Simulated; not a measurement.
Calculated quadrupolar parameters for ZrSnF₆

The cell is a measured structure from the Crystallography Open Database (COD), its atoms then relaxed with PBE in this cell.

```cif
data_ZrSnF6
_symmetry_space_group_name_H-M 'P2/c'
_symmetry_Int_Tables_number 13
_cell_length_a 6.6119
_cell_length_b 5.2503
_cell_length_c 7.3928
_cell_angle_alpha 90.000
_cell_angle_beta 120.400
_cell_angle_gamma 90.000
loop_
_atom_site_label
_atom_site_type_symbol
_atom_site_symmetry_multiplicity
_atom_site_Wyckoff_symbol
_atom_site_fract_x
_atom_site_fract_y
_atom_site_fract_z
Zr Zr 2 e 0.0000 0.5187 0.7500
Sn Sn 2 f 0.5000 0.9783 0.2500
F5 F 4 g 0.2364 0.8036 0.9144
F9 F 4 g 0.1155 0.3126 0.0327
F13 F 4 g 0.3019 0.3215 0.8104
```

One atom of each set is listed.

All values are calculated (DFT, r2SCAN, plane waves and PAW, scalar-relativistic, 500 eV cutoff, Γ-centred 4×4×4 k-points, Fermi–Dirac smearing 0.02 eV), not measured.

Conventions: |V_zz| ≥ |V_yy| ≥ |V_xx|, η = (V_xx − V_yy)/V_zz, C_Q = eQV_zz/h.

91Zr: I = 5/2, Q = -176.0 mb. Nuclear quadrupole moments: year-2017 set (Pyykkö).

Q: Give the quadrupolar parameters of the distinct sites.

A: 

```tsv
site	atoms	first shell	V_zz (10²¹ V/m²)	η	C_Q (MHz)
Zr	2	8 F at 2.06–2.28 Å	-5.16	0.25	22.0
Sn	2	4 F at 2.23–2.38 Å; also 6 F at 2.82–3.35 Å	-9.22	0.28	–
F5	4	1 Zr at 2.06 Å, 1 Sn at 2.38 Å, angle 146°; also 1 Sn at 2.82 Å	7.58	0.35	–
F9	4	2 Zr at 2.12–2.28 Å, angle 114°; also 1 Sn at 2.83 Å	6.04	0.78	–
F13	4	1 Zr at 2.09 Å, 1 Sn at 2.23 Å, angle 154°; also 1 Sn at 3.35 Å	9.78	0.19	–
```

At F5 and F13 V_zz runs parallel to the line that joins its two neighbours (within 8°) in each case.

Sn, F have no stable isotope with a ground-state quadrupole moment in the table, so no C_Q is given.

The largest force is 0.4 eV/Å, so the atoms aren't at the calculated equilibrium and relaxing them would move these values. Without spin–orbit coupling (the program notes it for Sn and Zr) the gradients can shift by some per cent, and by up to a factor of two, as the program warns. With these PAW files V_zz is typically within 2 to 3 % of all-electron values, but misses above 10 % occur on Sn.

Hardware: 1 thread of Arm Neoverse V2 (aarch64; 32 cores open to the job, memory cap 3.0 GiB, no GPU), a shared host with a load of 0.7 a core. Wall time 1.7 min, CPU time 1.7 min, peak memory 1.2 GiB.
